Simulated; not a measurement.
Computed with DFT PBE, scalar-relativistic, plane waves, PAW. All cells share a 420 eV cutoff and Γ-centred k meshes spaced about 0.3 Å⁻¹ or finer (0.25 for metals, 2π included). No spin polarisation in the final relaxations.

These are static total energies at zero pressure. All come from trial cells, and lower structures may exist.

**Question.** Order these relaxed structures of Be4ZnTe by energy, lowest first, with the energy over the lowest of them.
A.

Space group P3 (No. 143). a = 3.771 Å, b = 3.771 Å, c = 7.146 Å, α = 90.00°, β = 90.00°, γ = 120.00°
```
atom  site  symmetry       x       y       z
  Be    3d         1  0.3353  0.0005  0.5834
  Be    1c       3.. 0.6667  0.3333  0.8492
  Zn    1a       3.. 0.0000  0.0000  0.2986
  Te    1b       3.. 0.3333  0.6667  0.0120
```

B.

Space group Cmmm (No. 65). a = 4.305 Å, b = 10.920 Å, c = 3.777 Å, α = 90.00°, β = 90.00°, γ = 90.00°
```
atom  site  symmetry       x       y       z
  Be    4i       m2m  0.0000  0.2357  0.0000
  Be    4f     ..2/m  0.7500  0.2500  0.5000
  Zn    2c       mmm  0.5000  0.0000  0.5000
  Te    2a       mmm  0.0000  0.0000  0.0000
```

C.

Space group P-3 (No. 147). a = 3.842 Å, b = 3.842 Å, c = 14.245 Å, α = 90.00°, β = 90.00°, γ = 120.00°
```csv
atom,site,symmetry,x,y,z
Be,6g,1,0.6636,0.9942,0.8130
Be,2c,3..,0.0000,0.0000,0.6839
Zn,2d,3..,0.6667,0.3333,0.9552
Te,2d,3..,0.6667,0.3333,0.6213
```

**Answer.** C (0 meV/atom), A (36 meV/atom), B (143 meV/atom). Forms: C P-3; A P3; B Cmmm. Counting Be or Zn atoms around Te (for each partner element, those within 1.25 times its shortest distance or 1.15 times the sum of covalent radii, where it is the nearest in units of that sum or under 1.3): C has Te 3; A has Te 6; B has Te 6. Even the lowest lies +0.19 eV/atom against the elements.

These runs have no spin–orbit coupling, which can matter for Te. With atoms moved at random, P3 (by 90 meV/atom) fell into a lower structure. Without a clear test, and held by symmetry: P-3 and Cmmm. Some candidate types were left out of the draw beforehand, so a known form may be missing.

Cost: 6 of the runs behind this (PBE cell relaxation; inputs of 6 to 12 atoms) took 19 s to 2.3 min of wall time each (median 34 s), on one thread of Intel Xeon 6975P-C (Granite Rapids). Launch command: `dft run input.yaml --threads 1 --pin off --max-ram 2560MiB --backend cpu --events-out ev --progress --plain --runs-dir out`. The hosts were shared with other jobs. The program was a development build.
